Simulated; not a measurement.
Al3Ru2: zone-centre modes

These are results of an electronic-structure code, DFT PBE, scalar-relativistic, plane waves, PAW, not measurements. Cutoff 420 eV, 14×14×14 k-points (Γ-centred), Gaussian smearing of 0.10 eV. No spin polarisation. Phonons by linear response, acoustic sum rule imposed.

Equilibrium structure at this level:
```yaml
crystal:
  lattice:
    - [-1.55014, 1.55014, 7.18485]
    - [1.55014, -1.55014, 7.18485]
    - [1.55014, 1.55014, -7.18485]
  atoms:
    - { symbol: Al, position: [0.19399, 0.19399, 0.00000] }
    - { symbol: Al, position: [0.80601, 0.80601, 0.00000] }
    - { symbol: Al, position: [0.00000, 0.00000, 0.00000] }
    - { symbol: Ru, position: [0.60586, 0.60586, 0.00000] }
    - { symbol: Ru, position: [0.39414, 0.39414, 0.00000] }
```

The structure comes from a proposed guess, relaxed at this level; another structure or a mixture of phases may lie lower. In a metal, frequencies depend on the k mesh and the smearing, soft modes most.

(1) Is this structure stable against zone-centre distortions?

(2) List the optical modes at Γ (i marks imaginary ones).

Results:

(1) Yes, at Γ: no optical mode is imaginary. Strains and other wave vectors aren't tested by this run.

(2)
| frequency (THz) | degeneracy |
| --- | --- |
| 4.24 | 2 |
| 5.33 | 1 |
| 7.55 | 2 |
| 7.68 | 1 |
| 8.45 | 2 |
| 10.39 | 2 |
| 11.68 | 1 |
| 11.86 | 1 |

Timing: the PBE phonon run behind this needed 7.5 min of wall time on 3 threads of Intel Xeon Platinum 8488C (Sapphire Rapids), with a peak memory of 2.6 GiB. Command: `dft run input.yaml --threads 3 --pin off --max-ram 7680MiB --backend cpu --events-out ev --progress --plain --runs-dir out`. The host was shared, so the time is rough. The program was a development build.
